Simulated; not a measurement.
## Energy ranking of Mg2ZnS3 structures

Theory: DFT PBE, scalar-relativistic, plane waves, PAW. Settings: cutoff 420 eV, Γ-centred meshes spaced at most about 0.3 Å⁻¹, and about 0.25 Å⁻¹ or finer for metals (2π included), Gaussian smearing. No spin polarisation.

The zero of energy is the elements' standard structures at the same level; no fitted shifts are applied.

Temperature and zero-point effects are left out. Only the structures computed here compete, so a lower one can exist. No dispersion correction is applied, so the spacing and binding between layers, chains or molecules are poorly described (P-4m2), and this can change margins and order among such cells. Kohn–Sham gaps at this level usually fall short of measured ones. The zero gap of P-4m2, P4/mmm, P6/mmm may come from the functional, which often closes small gaps. The reference form of S is held partly by dispersion forces, which this level lacks.

Invented guesses were relaxed alike, and ends that match in structure were merged. ΔE counts from the first row. Coordination counts S atoms around Mg and Zn (those within 1.25 times the shortest such distance or 1.15 times the sum of covalent radii; a plus sign parts nearer from farther groups; the shortest distance is added where it is long for a bond; a slash parts the counts of unlike sites). The ends were matched against large subsets of the Crystallography Open Database and the Materials Project, so a missing match doesn't prove that a structure is unreported.

| # | reached from | type and space group | atoms | Å³/atom | coordination | ΔE (meV/atom) | gap on mesh (eV) | in databases |
| --- | --- | --- | --- | --- | --- | --- | --- | --- |
| 1 | Hf2GaSb3 type (P-4m2) | P-4m2 (No. 115) | 6 | 24.1 | Mg 5, Zn 4 | 0 | 0.00 | no match |
| 2 | Nd2In3Cu type (Pmm2) | Pmm2 (No. 25) | 6 | 19.9 | Mg 6/4+4, Zn 3 | 90 | 0.17 | no match |
| 3 | random cell | P4/mmm (No. 123) | 6 | 22.5 | Mg 1+4, Zn 2 | 265 | 0.00 | no match |
| 4 | NdGa2Pt3 type (P6/mmm) | P6/mmm (No. 191) | 6 | 21.6 | Mg 6, Zn 12 from 3.7 Å | 560 | 0.00 | no match |
| 5 | random cell | P31m (No. 157) | 6 | 31.4 | Mg 3/12 from 4.7 Å, Zn 3 | 1150 | 0.00 | no match |

The lowest: Space group P-4m2 (No. 115), tetragonal, a = 3.513 Å, c = 11.733 Å. Around Mg lie 5 S at 2.51–2.59 Å; Zn has 4 S at 2.48 Å; S on a site of symmetry 2mm has 5 Mg at 2.51–2.59 Å; around S on a site of symmetry -4m2 lie 4 Zn at 2.48 Å. Its energy over the elements is −0.94 eV/atom. It lies below the elements, which doesn't yet make it stable against other compounds or structures. An observed structure of this formula, if there is one, may be missing.

Space group P-4m2 (No. 115). a = 3.513 Å, b = 3.513 Å, c = 11.733 Å, α = 90.00°, β = 90.00°, γ = 90.00°
| atom | site | symmetry | x | y | z |
| --- | --- | --- | --- | --- | --- |
| Mg | 2g | 2mm. | 0.5000 | 0.0000 | 0.5960 |
| Zn | 1b | -4m2 | 0.5000 | 0.5000 | 0.0000 |
| S | 2g | 2mm. | 0.5000 | 0.0000 | 0.3753 |
| S | 1a | -4m2 | 0.0000 | 0.0000 | 0.0000 |

The second: Space group Pmm2 (No. 25), orthorhombic, a = 3.443 Å, b = 3.527 Å, c = 9.856 Å. Around Mg on its first site lie 4 S at 2.72 Å and 4 S at 3.19 Å; around Mg on its second site lie 6 S at 2.63–2.72 Å; Zn has 3 S at 2.26 Å; S on its first site has 6 Mg at 2.72 Å, 1 S at 3.17 Å and 6 S at 3.44–3.53 Å; 2 more sites not described. Counting S atoms around Mg and Zn, the first has Mg 5, Zn 4 and the second has Mg 6/4+4, Zn 3. Cells relaxed within their symmetry can be saddle points. Some types were kept out of the candidates beforehand, so the set may lack a known form.
